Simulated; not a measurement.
Start of a relaxation of Mg3CdSe4:

```cif
data_structure
_symmetry_space_group_name_H-M 'I4/mmm'
_symmetry_Int_Tables_number 139
_cell_length_a 5.6400
_cell_length_b 5.6400
_cell_length_c 11.2800
_cell_angle_alpha 90.000
_cell_angle_beta 90.000
_cell_angle_gamma 90.000
_cell_volume 358.81
loop_
_atom_site_label
_atom_site_type_symbol
_atom_site_symmetry_multiplicity
_atom_site_Wyckoff_symbol
_atom_site_fract_x
_atom_site_fract_y
_atom_site_fract_z
_atom_site_occupancy
Mg1 Mg 4 d 0.50000 0.00000 0.25000 1
Mg2 Mg 2 b 0.50000 0.50000 0.00000 1
Cd1 Cd 2 a 0.00000 0.00000 0.00000 1
Se1 Se 4 c 0.50000 0.00000 0.00000 1
Se2 Se 4 e 0.50000 0.50000 0.25000 1
```

Theory: DFT PBE, scalar-relativistic, plane waves, PAW. Cutoff 420 eV, Gaussian smearing, Γ-centred meshes. Cell and atoms relax first on a coarse mesh, the cell is then made exact in the group found at 0.06 to 0.08 Å, and last on a converged mesh; the steps can't lower the symmetry of their start. No spin polarisation.

A guess keeps its type if space group and coordination stay and the shape of the cell changes little (axis ratios within about 15 %, angles within 6°); the volume may change.

**Question.** Does this structure survive the relaxation?

**Answer.** It keeps its type. The symmetry stays I4/mmm (No. 139). The volume per atom shrinks by 3.3 %, from 22.4 to 21.7 Å³. The shortest distance goes from 2.82 Å (Cd–Se and Mg–Se) to 2.72 Å (Mg–Se). The ratio c/a of the conventional cell changes by a factor of 1.00. Counting neighbours within 15 % of an atom's shortest distance, the start has Cd 6, Mg 6, Se 6 and the end Cd 6, Mg 6, Se 6.

The zero of energy is the elements' standard structures at the same level; no fitted shifts are applied.

**Question.** At what energy does it end?

**Answer.** −1.039 eV/atom.

The last run used a 10×10×10 mesh for its 8-atom cell and Gaussian smearing of 0.01 eV. The reference form of Se is held partly by dispersion forces, which this level lacks. Symmetry constrained the relaxation, so the result can be a saddle point. Another cell of the same search, in Pmn2_1, lies 63 meV/atom lower, so this cell isn't the stable form at this level.

Timing: 3 of the runs behind this (PBE cell relaxation; inputs of 8 to 16 atoms) took 11 s to 5.6 min of wall time each, on one thread of Intel Xeon Platinum 8559C (Emerald Rapids). Launch command: `dft run input.yaml --threads 1 --pin off --max-ram 2560MiB --backend cpu --events-out ev --progress --plain --runs-dir out`. The hosts were shared with other jobs. The program was a development build.
